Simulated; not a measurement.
All numbers below come from DFT PBE, scalar-relativistic, plane waves, PAW. Cutoff 420 eV, Γ-centred meshes of about 0.25 Å⁻¹ or finer for metals and 0.3 Å⁻¹ for insulators (2π included), Gaussian smearing. No spin polarisation.

Temperature and zero-point effects are left out.

Two forms of Cd6Te were relaxed alike.

A.

```xyz
7
Lattice="5.8639 0.0000 0.0000 -2.9319 5.0782 0.0000 0.0000 0.0000 6.1411" Properties=species:S:1:pos:R:3 pbc="T T T"
Cd    2.9319    0.0000    0.0000
Cd   -1.4660    2.5391    0.0000
Cd    1.4660    2.5391    0.0000
Cd    0.0000    0.0000    0.0000
Cd    0.0000    3.3855    3.0705
Cd    2.9319    1.6927    3.0705
Te    0.0000    0.0000    3.0705
```

B.

```xyz
7
Lattice="8.6544 0.0000 0.0000 -4.3272 7.4949 0.0000 0.0000 0.0000 3.0282" Properties=species:S:1:pos:R:3 pbc="T T T"
Cd    5.8691    1.6081    1.5141
Cd    4.3272    4.2787    1.5141
Cd    2.7853    1.6081    1.5141
Cd   -1.5419    5.8868    1.5141
Cd    0.0000    3.2162    1.5141
Cd    1.5419    5.8868    1.5141
Te    0.0000    0.0000    1.5141
```

Question: Which is lower in energy, and by how much?

Answer: A is lower, by 41 meV/atom. A has space group P6/mmm (No. 191), 26.1 Å³/atom and no gap on its mesh; B has space group P6/mmm (No. 191), 28.1 Å³/atom and no gap. Counting Cd atoms around Te (those within 1.25 times the shortest such distance or 1.15 times the sum of covalent radii; a plus sign parts nearer from farther groups), A has Te 2+6 and B has Te 6. B holds Te–Te chains (shortest 3.03 Å); in A the shortest Te–Te distance is 5.86 Å. The denser one is the lower, and pressure would at first widen the difference. Even the lower one lies +0.06 eV/atom against the reference forms of the elements (uncorrected), so neither is stable at this level. In A, Cd on a site of symmetry mmm has 6 Cd at 2.93 Å and 4 Cd at 3.51 Å; around Cd on a site of symmetry 6/mmm lie 6 Cd at 2.93 Å and 2 Te at 3.07 Å; Te is surrounded by 2 Cd at 3.07 Å and 6 Cd at 3.39 Å; 1 more site not described. In B, Cd has 6 Cd at 3.03–3.22 Å and 1 Te at 3.22 Å; Te is surrounded by 2 Te at 3.03 Å and 6 Cd at 3.22 Å. Both come from trial cells of a structure search, whose lowest cell (P4/mmm, 25.9 Å³/atom) lies 86 meV/atom below the lower of the two.

Spin–orbit coupling, which can matter for Te, is left out. Cells relaxed within their symmetry can be saddle points. Some structure types and database cells were kept out of the candidates from the start, so a known form may be missing.

Run times: 3 of the runs behind this (PBE cell relaxation; inputs of 7 atoms) took 3.1 to 5.3 min of wall time each, on one thread of Intel Xeon Platinum 8175M (Skylake/Cascade Lake). Launch command: `dft run input.yaml --threads 1 --pin off --max-ram 2560MiB --backend cpu --events-out ev --progress --plain --runs-dir out`. The hosts were shared with other jobs. The program was a development build.
